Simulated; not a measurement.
A 12-atom cell of Mg3CdF8 built on the fluorite structure (relaxed group Cmmm) was relaxed with 3 functionals, cell and atoms free, the symmetry of the start kept (meshes: PBE 4×4×6, r2SCAN 4×4×6, PBEsol 4×4×6). Values at 0 K without nuclear motion; spin polarisation is off, and the phase may be a hypothetical one.

The r2SCAN result:
```cif
data_structure
_symmetry_space_group_name_H-M 'Cmmm'
_symmetry_Int_Tables_number 65
_cell_length_a 7.1244
_cell_length_b 10.1599
_cell_length_c 3.5654
_cell_angle_alpha 90.000
_cell_angle_beta 90.000
_cell_angle_gamma 90.000
_cell_volume 258.08
loop_
_atom_site_label
_atom_site_type_symbol
_atom_site_symmetry_multiplicity
_atom_site_Wyckoff_symbol
_atom_site_fract_x
_atom_site_fract_y
_atom_site_fract_z
_atom_site_occupancy
Mg1 Mg 4 e 0.25000 0.25000 0.00000 1
F1 F 8 q 0.26229 0.87074 0.50000 1
Mg2 Mg 2 c 0.50000 0.00000 0.50000 1
F2 F 4 i 0.50000 0.63973 0.00000 1
F3 F 4 i 0.50000 0.87948 0.00000 1
Cd1 Cd 2 d 0.00000 0.00000 0.50000 1
```

It is orthorhombic, Cmmm (No. 65); conventional cell a = 7.124 Å, b = 10.160 Å, c = 3.565 Å, 10.75 Å³ an atom. Mg is surrounded by 8 F at 2.10–2.21 Å; F is surrounded by 3 Mg at 2.14–2.17 Å and 1 Cd at 2.28 Å; Mg is surrounded by 8 F at 2.14–2.16 Å; F is surrounded by 2 Mg at 2.10 Å and 2 Cd at 2.28 Å; F is surrounded by 4 Mg at 2.16–2.21 Å; Cd is surrounded by 8 F at 2.28 Å.

Question: Order the functionals by the relaxed volume, smallest first.
A. PBEsol
B. r2SCAN
C. PBE

Answer: B (10.75 Å³/atom), A (10.82 Å³/atom), C (11.27 Å³/atom).

Question: What lattice does PBEsol give?

Answer: a = 7.140 Å, b = 10.176 Å, c = 3.574 Å; the volume differs by +0.6 % from r2SCAN's. Mg is surrounded by 8 F at 2.11–2.22 Å; F is surrounded by 3 Mg at 2.15–2.17 Å and 1 Cd at 2.29 Å; Mg is surrounded by 8 F at 2.15–2.17 Å (further sites aren't listed).

Question: How does the cell change with PBE?

Answer: a = 7.235 Å, b = 10.318 Å, c = 3.623 Å; the volume differs by +4.8 % from r2SCAN's. Mg has 8 F at 2.14–2.25 Å; F has 3 Mg at 2.18–2.20 Å and 1 Cd at 2.32 Å; Mg has 8 F at 2.18–2.20 Å (further sites aren't listed).

Question: Held at the r2SCAN cell, what mean stress does PBE find, and does its sign point to its own minimum?

Answer: Yes. PBE +5.32 GPa, and its relaxed volume is +4.8 % from r2SCAN's. Compression counts positive, so a positive stress asks for a larger cell.

Wall time of the runs with 12 atoms in the input: PBE band structure, 4.6 s; r2SCAN relaxation, 5.7 s; PBEsol relaxation, 8 s; PBE relaxation, 10 s. They ran on one NVIDIA H100 GPU, with 2 threads of AMD EPYC 7R13 (Zen 3). Each time covers all that its run computed. The hosts were shared with other jobs. The program was a development build.
